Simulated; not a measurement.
## LiFeCl4 (R3m) at 2 levels of theory

One geometry, relaxed with PBE; plane waves with PAW potentials, scalar-relativistic. Collinear spin, ending at 5.0 μB a primitive cell. Gaps are the least over mesh and band path; pressure is positive in compression.

```cif
data_structure
_symmetry_space_group_name_H-M 'R3m:H'
_symmetry_Int_Tables_number 160
_cell_length_a 7.4042
_cell_length_b 7.4042
_cell_length_c 10.4569
_cell_angle_alpha 90.000
_cell_angle_beta 90.000
_cell_angle_gamma 120.000
_cell_volume 496.46
loop_
_atom_site_label
_atom_site_type_symbol
_atom_site_symmetry_multiplicity
_atom_site_Wyckoff_symbol
_atom_site_fract_x
_atom_site_fract_y
_atom_site_fract_z
_atom_site_occupancy
Li1 Li 3 a 0.33333 0.66667 0.09030 1
Fe1 Fe 3 a 0.33333 0.66667 0.76498 1
Cl1 Cl 9 b 0.15885 0.84115 0.18750 1
Cl2 Cl 3 a 0.33333 0.66667 0.56092 1
```

| level | cutoff (eV) | k mesh | gap (eV) | pressure (GPa) | largest moment (μB) |
| --- | --- | --- | --- | --- | --- |
| PBE | 420 | 6×6×6 | 1.25 | 0.0 | 3.57 |

Question: What comes out on the same cell with PBEsol?

Answer:
| level | cutoff (eV) | k mesh | gap (eV) | pressure (GPa) | largest moment (μB) |
| --- | --- | --- | --- | --- | --- |
| PBEsol | 420 | 6×6×6 | 1.19 | -1.4 | 3.56 |

Moments started parallel, and an antiferromagnetic order may lie lower. The cell holds layers, chains or molecules and no dispersion correction was added, so their binding is poorly described.

The cell was found from a structure generator's guess, not taken from experiment.

Timing: 4 of the runs behind this (inputs of 6 atoms; 1 unconverged or failed) lasted 39 to 78 s of wall time each, on one thread of AMD EPYC 9R45 (Zen 5). Of these: PBE cell relaxation, 70 s; PBEsol single point, 78 s. Launch command: `dft run input.yaml --threads 1 --pin off --max-ram 2560MiB --backend cpu --events-out ev --progress --plain --runs-dir out`. This isn't a like-for-like benchmark. The hosts were shared with other jobs. The program was a development build.
